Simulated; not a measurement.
Level of theory: DFT PBE, scalar-relativistic, plane waves, PAW. All cells share a 420 eV cutoff and Γ-centred k meshes spaced at most about 0.3 Å⁻¹ (about 0.25 or finer for metals, 2π included). No spin polarisation.

Temperature and zero-point effects are left out.

Question: Which of these relaxed structures of Zr2AlN3 is the lowest in energy?
A.

```xyz
6
Lattice="3.3886 0.0000 0.0000 -1.6943 2.9346 0.0000 0.0000 0.0000 8.3723" Properties=species:S:1:pos:R:3 pbc="T T T"
Zr    0.0000    1.9564    0.1048
Zr    1.6943    0.9782    5.5337
Al    0.0000    0.0000    2.7504
N     1.6943    0.9782    7.6543
N     0.0000    0.0000    4.6893
N     0.0000    1.9564    2.2913
```

B.

```xyz
12
Lattice="3.0936 0.0000 0.0000 -1.5468 2.6791 0.0000 0.0000 0.0000 16.2309" Properties=species:S:1:pos:R:3 pbc="T T T"
Zr    0.0000    1.7861    1.3606
Zr    0.0000    1.7861    6.7549
Zr    1.5468    0.8930    9.4760
Zr    1.5468    0.8930   14.8703
Al    0.0000    1.7861   12.1731
Al    1.5468    0.8930    4.0577
N     0.0000    0.0000    0.0000
N     0.0000    0.0000    5.2992
N     0.0000    0.0000   10.9316
N     0.0000    0.0000    2.8162
N     0.0000    0.0000    8.1154
N     0.0000    0.0000   13.4147
```

C.

```xyz
6
Lattice="-1.5804 1.5804 6.7070 1.5804 -1.5804 6.7070 1.5804 1.5804 -6.7070" Properties=species:S:1:pos:R:3 pbc="T T T"
Zr    0.0000    0.0000   11.1794
Zr    0.0000    0.0000    2.2346
Al    0.0000    0.0000    6.7070
N     0.0000    0.0000    0.0000
N     0.0000    0.0000    8.7293
N     0.0000    0.0000    4.6847
```

Answer: C. The next of these, B, lies 146 meV/atom higher. Forms: C I4/mmm; B P6_3/mmc; A P3m1. Counting N atoms around Al and Zr (those within 1.25 times the shortest such distance or 1.15 times the sum of covalent radii; a plus sign parts nearer from farther groups): C has Zr 5+1, Al 2+4; B has Zr 6, Al 6; A has Zr 4, Al 4. All come from invented guesses. The lowest form computed isn't among them: it has Zr and Al ordered on rock salt sites, space group P-3m1 (No. 164), 11.0 Å³/atom and lies 29 meV/atom below the best shown.

For metals, differences of a few meV/atom aren't resolved. Cells relaxed within their symmetry can be saddle points. Some candidate types were left out of the draw beforehand, so a known form may be missing.
